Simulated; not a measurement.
SiN, single run

input.yaml:

```yaml
crystal:
  lattice:
    - [4.166959, 0.0, 0.0]
    - [0.0, 3.499874, 0.0]
    - [1.945882, 0.0, 7.531995]
  atoms:
    - { symbol: "N", position: [0.7487, 0.0475, 0.0778] }
    - { symbol: "N", position: [0.7513, 0.5475, 0.4222] }
    - { symbol: "N", position: [0.2513, 0.9525, 0.9222] }
    - { symbol: "N", position: [0.2487, 0.4525, 0.5778] }
    - { symbol: Si, position: [0.09608, 0.121, 0.10635] }
    - { symbol: Si, position: [0.40392, 0.621, 0.39365] }
    - { symbol: Si, position: [0.90392, 0.879, 0.89365] }
    - { symbol: Si, position: [0.59608, 0.379, 0.60635] }
  symmetry: { tolerance: 0.0003 }
kpoints:
  mp_grid: { grid: [5, 5, 3], shift: [0, 0, 0] }
magnetization:
  spin_polarized: false
scf:
  occupations: { method: fermi_dirac, width: 0.0569 }
  lower_state_search: light
hamiltonian:
  pseudopotentials: { kind: paw }
  xc: pbe
basis:
  ecutwfc: 420
output:
  forces: true
  stress: true
  eigenvalues: true
```

Run with:

```bash
dft run input.yaml --threads 1 --pin off --max-ram 2560MiB --backend cpu --events-out ev --progress --plain --runs-dir out
```

Origin of the cell: a known structure type with other elements, at an estimated volume, so it need not be a known compound.

Output (shortened):

```
SCF iter   1: F=—  HF=-4066.865557 eV  Δρ=1.05e-2  dr2=5.31e-2  defer=8
SCF iter   2: F=—  HF=-4066.867223 eV  Δρ=5.58e-3  dr2=1.68e-2  defer=37
SCF iter   3: F=—  HF=-4066.867278 eV  Δρ=6.42e-4  dr2=5.80e-4  defer=37
SCF iter   4: F=—  HF=-4066.867334 eV  Δρ=2.27e-4  dr2=8.87e-5  defer=37
SCF iter   5: F=—  HF=-4066.867382 eV  Δρ=6.87e-5  dr2=6.28e-6  defer=37
SCF iter   6: F=—  HF=-4066.867387 eV  Δρ=2.28e-5  dr2=6.48e-7  defer=37
SCF iter   7: F=-4066.867388 eV  HF=-4066.867388 eV  Δρ=5.55e-6  dr2=4.84e-8
SCF 1 converged in 7 iterations: F = -4066.867388 eV  dr2 = 4.84e-8
SCF converged after 7 iterations
Free energy (F): -4066.867388 eV
Harris-Foulkes:  -4066.867388 eV  (|F-HF|=2.82e-8)
Internal energy: -4066.833558 eV  (E = F + TS)
E sigma→0 (E₀):  -4066.850473 eV
Entropy (-TS):   -0.033830 eV (-4.229 meV/atom)
Fermi energy:    6.127478 eV
--- Per-component energies (eV) ---
  E_band       = -32.272644
  E_kinetic    = 725.581644
  E_local      = -1463.668236  (includes V_loc(G=0)·N_el)
  E_nonlocal   = 302.221282
  E_hartree    = 498.117159
  E_xc         = -468.959228
  E_vxc        = -501.800277  (∫ρ·V_xc dr)
  E_paw        = -2564.289463  (= ΣΔE_a)
  E_vpaw       = -90.845370  (= ΣTr[D̂ρ^β])
  E_aug_tail   = 0.000447  (compensation charges beyond the density's cutoff)
  E_ewald      = -1095.837163
  E_smearing   = -0.033830  (= −TS)
  Σ components = -4066.867388   (vs F -4066.867388, Δ=0.00e0)
--- Forces (eV/Å), atoms counted from 1 ---
  atom   1  N     -9.569709     2.246827     7.282760
  atom   2  N      9.569709     2.246827    -7.282760
  atom   3  N      9.569709    -2.246827    -7.282760
  atom   4  N     -9.569709    -2.246827     7.282760
  atom   5  Si     6.688938     3.985527     8.425698
  atom   6  Si    -6.688938     3.985527    -8.425698
  atom   7  Si    -6.688938    -3.985527    -8.425698
  atom   8  Si     6.688938    -3.985527     8.425698
  max |Σ_I F_I| component: 4.44e-16 eV/Å
--- Stress (GPa, compression-positive) ---
       71.420603       0.000000      -8.170759
        0.000000      10.283470       0.000000
       -8.170759       0.000000      56.598879
  P = ⅓ Tr σ = 46.1010 GPa (461.010 kbar)
```

Caveats: no spin, though holes on the anions or broken bonds may carry moments; the given cell is far from equilibrium, with atoms too close or a volume far off; the k mesh is coarse if the cell is a metal.

Time: 8.1 s on 1 thread of Arm Neoverse N1, with other jobs on the host, peak memory 0.34 GiB, from the program's own first density.
